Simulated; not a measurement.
Method: DFT PBE, scalar-relativistic, plane waves, PAW. All cells share a 420 eV cutoff and Γ-centred k meshes spaced about 0.3 Å⁻¹ or finer (0.25 for metals, 2π included). No spin polarisation.

Relaxed structures of Ca5SnN, with energies over the first row. Coordination counts Ca or Sn atoms around N (for each partner element, those within 1.25 times its shortest distance or 1.15 times the sum of covalent radii, where it is the nearest in units of that sum or under 1.3).

```tsv
#	form	sites	V (Å³/atom)	coordination	ΔE (meV/atom)
1	Cm	Ca 2a, 2a, 2a, 2a, 2a; Sn 2a; N 2a	31.9	N 5	0
2	P3m1	Ca 1b, 1c, 1b, 1c, 1a; Sn 1a; N 1a	30.3	N 6	52
3	I4mm	Ca 2a, 2a, 4b, 2a; Sn 2a; N 2a	29.9	N 6	69
4	P4/m	Ca 4j, 1b; Sn 1d; N 1a	31.8	N 6	142
```

A further structure, relaxed alike:

```yaml
crystal:
  lattice:
    - [4.58993, 0.00000, 0.00000]
    - [0.00000, 4.58993, 0.00000]
    - [0.00000, 0.00000, 8.59066]
  atoms:
    - { symbol: Ca, position: [0.00000, 0.50000, 0.67614] }
    - { symbol: Ca, position: [0.50000, 0.00000, 0.67614] }
    - { symbol: Ca, position: [0.00000, 0.50000, 0.32386] }
    - { symbol: Ca, position: [0.50000, 0.00000, 0.32386] }
    - { symbol: Ca, position: [0.50000, 0.50000, 0.00000] }
    - { symbol: Sn, position: [0.00000, 0.00000, 0.00000] }
    - { symbol: N, position: [0.00000, 0.00000, 0.50000] }
```

Problem. Where does it fall in the ranking, and at what energy?

Solution. It is the highest, 176 meV/atom above row 1, with space group P4/mmm (No. 123) and 25.9 Å³/atom. Counting Ca or Sn atoms around N, this cell has N 8 and row 1 has N 5. Ca on a site of symmetry 2mm has 2 N at 2.75 Å, 1 Ca at 3.03 Å, 4 Ca at 3.25 Å, 2 Ca at 3.61 Å and 2 Sn at 3.61 Å; Ca on a site of symmetry 4/mmm has 4 Sn at 3.25 Å and 8 Ca at 3.61 Å; Sn has 4 Ca at 3.25 Å and 8 Ca at 3.61 Å; N has 8 Ca at 2.75 Å.

For metals, differences of a few meV/atom aren't resolved. A magnetic state wasn't ruled out in cells without spin, among them Cm, P3m1, I4mm, P4/m, P4/mmm. With atoms moved at random, row 1 and row 2 came back. Row 3, row 4 and the further cell had no clear such test and can be saddle points.

Wall-clock times, where recorded: PBE cell relaxation (5 runs, 7 atoms), 1.9 to 9 min each on one thread; PBE phonon run, 18 min on 3 threads. They ran on Intel Xeon at 2.7 GHz. Launch command of the longest: `dft run input.yaml --threads 3 --pin off --max-ram 7680MiB --backend cpu --events-out ev --progress --plain --runs-dir out`. This isn't a like-for-like benchmark. The hosts were shared, and the program was a development build.
